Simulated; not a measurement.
Level of theory: DFT PBE, scalar-relativistic, plane waves, PAW. Settings: cutoff 420 eV, Γ-centred meshes spaced at most about 0.3 Å⁻¹ (2π included), Gaussian smearing. No spin polarisation.

Temperature and zero-point effects are left out.

Two forms of BeCd2S3 were relaxed alike.

A. Space group Imm2 (No. 44), orthorhombic, a = 3.869 Å, b = 11.762 Å, c = 5.672 Å. Be is surrounded by 2 S at 2.10 Å and 2 S at 2.24 Å; around Cd lie 4 S at 2.54–2.56 Å; S on a site of symmetry mm2 has 2 Be at 2.24 Å and 2 Cd at 2.55 Å; S on a site of symmetry m is surrounded by 1 Be at 2.10 Å and 3 Cd at 2.54–2.56 Å.

B. Space group Cmc2_1 (No. 36), orthorhombic, a = 11.813 Å, b = 6.832 Å, c = 6.353 Å. Be has 4 S at 2.12–2.17 Å; Cd has 4 S at 2.56 Å; S on a site of symmetry 1 is surrounded by 1 Be at 2.12 Å and 3 Cd at 2.56 Å; around S on a site of symmetry m lie 2 Be at 2.13–2.17 Å and 2 Cd at 2.56 Å.

**Question.** Which would you expect to be lower, and how large is the difference?

**Answer.** B is lower, by 29 meV/atom. A has Be and Cd ordered on zinc blende sites, space group Imm2 (No. 44), 21.5 Å³/atom and a gap of 1.67 eV on its mesh; B has Be and Cd ordered on wurtzite sites, space group Cmc2_1 (No. 36), 21.4 Å³/atom and a gap of 1.97 eV. Both come from invented guesses.

Kohn–Sham gaps at this level usually fall short of measured ones. Cells relaxed within their symmetry can be saddle points.
